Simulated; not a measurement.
Turning moments in FeCo3

The cell (4 atoms) is FeCo3 as an unrelaxed test cell, picked because its SCF is hard.

```yaml
crystal:
  lattice:
    - [3.72720, 0.00000, 0.00000]
    - [0.00000, 3.72720, 0.00000]
    - [0.00000, 0.00000, 3.72720]
  atoms:
    - { symbol: Co, position: [0.00000, 0.00000, 0.00000] }
    - { symbol: Co, position: [0.00000, 0.50000, 0.50000] }
    - { symbol: Co, position: [0.50000, 0.00000, 0.50000] }
    - { symbol: Fe, position: [0.50000, 0.50000, 0.00000] }
```

Atoms are numbered from 1 in the order listed.

Computed with DFT, PBE, norm-conserving potentials, plane waves, scalar-relativistic in a development build ahead of 0.2.0.

* Plane-wave cutoff: 1306 eV
* k-point mesh: 2×2×2 (Γ-centred)
* Occupations: Fermi–Dirac smearing, 0.05 eV
* Valence electrons: 67

Site vectors of these older runs were integrated over wider regions than atomic spheres, and need not add up to the total.

The mesh is coarse, so energy differences (and at times their sign) aren't converged.

Spins are non-collinear; moments are vectors (x, y, z) in μB. Without spin–orbit coupling a common rotation of all moments costs nothing, so only their relative directions matter.

The default search lets the program follow hints of a lower state (another filling of open shells, a soft direction), where it sees any. With a search on, the program may also reshape the start on open shells.

With 6 runs in all, an end need not be the lowest state of the cell.

```tsv
starting vectors	settings	outcome	final moments	F − F(lowest) (meV/atom)
Co1 (0.22, -0.13, -0.43), Co2 (1.42, 0.02, -0.73), Co3 (-0.59, -1.23, 1.18), Fe4 (0.87, 1.46, -1.40)	default search for lower states	converged in 63 iterations	Co1 (1.23, 0.32, -1.01), Co2 (1.23, 0.32, -1.01), Co3 (1.23, 0.32, -1.01), Fe4 (2.08, 0.54, -1.70) μB (all parallel)	0.0
Co1 (0.00, 0.00, 0.50), Co2 (0.00, 0.00, -1.60), Co3 (0.00, 0.00, 1.80), Fe4 (0.00, 0.00, -2.20)	default search for lower states	converged in 89 iterations	site vectors not recorded: net moment 7.66 μB, absolute moment 8.41 μB	0.0
Co1 (0.00, 0.00, 0.50), Co2 (0.00, 0.00, 1.60), Co3 (0.00, 0.00, -1.80), Fe4 (0.00, 0.00, -2.20)	default search for lower states	not converged after 100 iterations	-	-
Co1 (0.31, -0.19, -0.60), Co2 (1.42, 0.02, -0.73), Co3 (-0.59, -1.23, 1.18), Fe4 (0.87, 1.46, -1.40)	default search for lower states	converged in 45 iterations	Co1 (1.20, 0.27, -1.06), Co2 (1.20, 0.27, -1.06), Co3 (1.20, 0.27, -1.06), Fe4 (2.02, 0.46, -1.78) μB (all parallel)	0.0
Co1 (0.22, -0.13, -0.43), Co2 (1.42, 0.02, -0.73), Co3 (-0.59, -1.23, 1.18), Fe4 (0.87, 1.46, -1.40)	symmetry off, default search for lower states	converged in 61 iterations	Co1 (1.23, 0.32, -1.02), Co2 (1.23, 0.32, -1.02), Co3 (1.23, 0.32, -1.02), Fe4 (2.07, 0.53, -1.71) μB (all parallel)	0.0
Co1 (0.00, 0.00, 0.50), Co2 (0.00, 0.00, 1.60), Co3 (0.00, 0.00, 1.80), Fe4 (0.00, 0.00, 2.20)	default search for lower states	converged in 20 iterations	site vectors not recorded: net moment 7.66 μB, absolute moment 8.41 μB	0.0
```

All converged runs end at the same energy, within 0.2 meV/atom.

Cost: 6 timed runs behind this (inputs of 4 atoms; 1 unconverged or failed) lasted 28 s to 2.1 min of wall time each (median 86 s), on 2 threads (processor not recorded).
